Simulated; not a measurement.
**Which functional gives which lattice for YB₂?**

Starting cell:

```cif
data_structure
_symmetry_space_group_name_H-M 'P 1'
_symmetry_Int_Tables_number 1
_cell_length_a 3.2948
_cell_length_b 3.2948
_cell_length_c 3.8686
_cell_angle_alpha 90.000
_cell_angle_beta 90.000
_cell_angle_gamma 120.000
_cell_volume 36.37
loop_
_atom_site_label
_atom_site_type_symbol
_atom_site_fract_x
_atom_site_fract_y
_atom_site_fract_z
_atom_site_occupancy
Y1 Y 0.00000 0.00000 0.00000 1
B1 B 0.33333 0.66667 0.50000 1
B2 B 0.66667 0.33333 0.50000 1
```

Plane waves and PAW, scalar-relativistic (no spin–orbit coupling), 8×8×6 k-mesh. No spin polarisation. In the setting of the table the starting cell (space group P6/mmm) has 3.295 × 3.295 × 3.869 Å, angles 90.0 / 90.0 / 120.0°. Each functional was followed to zero pressure with shape and atoms relaxed, then fitted over four more volumes within ±4 % of it.

(1) What cell, stiffness and gap does each give?

Answers

(1) 
```
      functional  V0 (Å³/atom)                                                  cell  B0 (GPa)  B′ from the pressures               gap on the mesh  cutoff (eV)
 revPBE + D3(BJ)         11.68  3.250 × 3.250 × 3.829 Å, angles 90.0 / 90.0 / 120.0°       173                    3.8  zero (metallic on this mesh)          420
             LDA         11.56  3.243 × 3.243 × 3.808 Å, angles 90.0 / 90.0 / 120.0°       182                    3.5  zero (metallic on this mesh)          420
PBE + D3(BJ)-ATM         11.83  3.266 × 3.266 × 3.841 Å, angles 90.0 / 90.0 / 120.0°       172                    3.8  zero (metallic on this mesh)          420
       RPBE + D4         11.65  3.255 × 3.255 × 3.809 Å, angles 90.0 / 90.0 / 120.0°       172                    3.8  zero (metallic on this mesh)          420
     revPBE + D4         11.66  3.257 × 3.257 × 3.807 Å, angles 90.0 / 90.0 / 120.0°       173                    3.8  zero (metallic on this mesh)          420
```

The volumes span 2.3 %, from LDA to PBE + D3(BJ)-ATM. The stiffness doesn't follow the volume steadily: stiffest LDA (182 GPa at 11.56 Å³/atom), softest PBE + D3(BJ)-ATM (172 GPa at 11.83 Å³/atom) and RPBE + D4 (172 GPa at 11.65 Å³/atom), yet revPBE + D3(BJ) is stiffer than RPBE + D4 in a larger cell (173 against 172 GPa).

Caveats: the cell was built on a prototype listed for this compound, which may not be its ambient form.

Points behind the fit for LDA:

| V (Å³/atom) | E − Emin (meV/atom) | P (GPa) |
| --- | --- | --- |
| 11.097 | 11.26 | 7.97 |
| 11.328 | 2.74 | 3.84 |
| 11.559 | 0.00 | 0.02 |
| 11.791 | 2.51 | -3.45 |
| 12.022 | 9.81 | -6.60 |

Cost: 30 of the runs behind this (inputs of 3 atoms) took 0.94 to 2.4 s of wall time each (median 1.3 s), on 4 threads of Arm Neoverse V1. Launch command: `dft run input.yaml --threads 4 --pin off --max-ram 8192MiB --backend cpu --events-out ev --progress --plain --runs-dir out`. The hosts were shared, and the program was a development build.
